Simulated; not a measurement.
**TlF: the cell at several levels of theory**

An exercise on one series of results from a longer session: the logs are not shown, and one member is left open.

The runs shown are made with an electronic-structure code. PAW datasets, plane waves, zero pressure. The cell comes from a prototype generator: it can be a known phase or a hypothetical one. Spin polarisation is off.

## The structure to begin with

This is the cell as the run starts from it, not yet at rest; its lengths are not the crystal's.

Space group Pm-3m (No. 221), cubic; a = 2.359 Å in the conventional setting, 6.56 Å³ an atom. Around Tl lie 8 F at 2.04 Å; around F lie 8 Tl at 2.04 Å.

Coordinates:

```cif
data_structure
_symmetry_space_group_name_H-M 'Pm-3m'
_symmetry_Int_Tables_number 221
_cell_length_a 2.3586
_cell_length_b 2.3586
_cell_length_c 2.3586
_cell_angle_alpha 90.000
_cell_angle_beta 90.000
_cell_angle_gamma 90.000
_cell_volume 13.12
loop_
_atom_site_label
_atom_site_type_symbol
_atom_site_symmetry_multiplicity
_atom_site_Wyckoff_symbol
_atom_site_fract_x
_atom_site_fract_y
_atom_site_fract_z
_atom_site_occupancy
Tl1 Tl 1 a 0.00000 0.00000 0.00000 1
F1 F 1 b 0.50000 0.50000 0.50000 1
```

The first run:

input.yaml

```yaml
crystal:
  lattice:
    - [2.3585774633, 0.0, 0.0]
    - [0.0, 2.3585774633, 0.0]
    - [0.0, 0.0, 2.3585774633]
  atoms:
    - { symbol: Tl, position: [0.0, 0.0, 0.0] }
    - { symbol: F, position: [0.5, 0.5, 0.5] }
kpoints:
  mp_grid: { grid: [10, 10, 10] }
hamiltonian:
  xc: pbe
scf:
  occupations: { method: fermi_dirac, width: 0.02 }
relax:
  f_tol: 0.005
  cell: {}
output:
  write_density: true
  write_potential: true
  elf: true
  volumetric_format: npy
```

Launch:

```console
$ dft run input.yaml --threads 2 --pin off --max-ram 2211MiB --backend cpu --events-out ev --progress --plain --runs-dir out
```

Steps of the session up to this table: PBE: cell and atoms; r2SCAN: cell and atoms; Relaxing with PBEsol; Relaxing with LDA; Relaxing with HSE06.

One of the session's tables, all rows but one given; the rest of the session is left out.

| level | a (Å) | volume (Å³/atom) |
| --- | --- | --- |
| PBE | ? | ? |
| r2SCAN | 3.360 | 18.968 |
| PBEsol | 3.330 | 18.459 |
| LDA | 3.261 | 17.337 |
| HSE06 | 3.408 | 19.796 |

Q: Estimate the row for PBE from the others.

**Answer.** a (Å): 3.430; volume (Å³/atom): 20.178. In the column «a (Å)» it is the highest.

In words: From the start to the first minimum the volume moved by +207.6 %. LDA gives the smallest cell and PBE the largest; they differ by 16.4 % in volume, a mean of 5.2 % in length. The meshes differ: PBE 10×10×10, r2SCAN 6×6×6, PBEsol 6×6×6, LDA 6×6×6, HSE06 6×6×6.

Wall times with 2 atoms in the input: LDA relaxation, 8.6 s; PBEsol relaxation, 12 s; r2SCAN relaxation, 13 s; PBE relaxation, 46 s; HSE06 relaxation, 5 min. They ran on 2 threads of Intel Xeon at 2.5 GHz (Skylake/Cascade Lake). Each time covers all that its run computed. The hosts were shared, so the times are rough. The program was a development build.
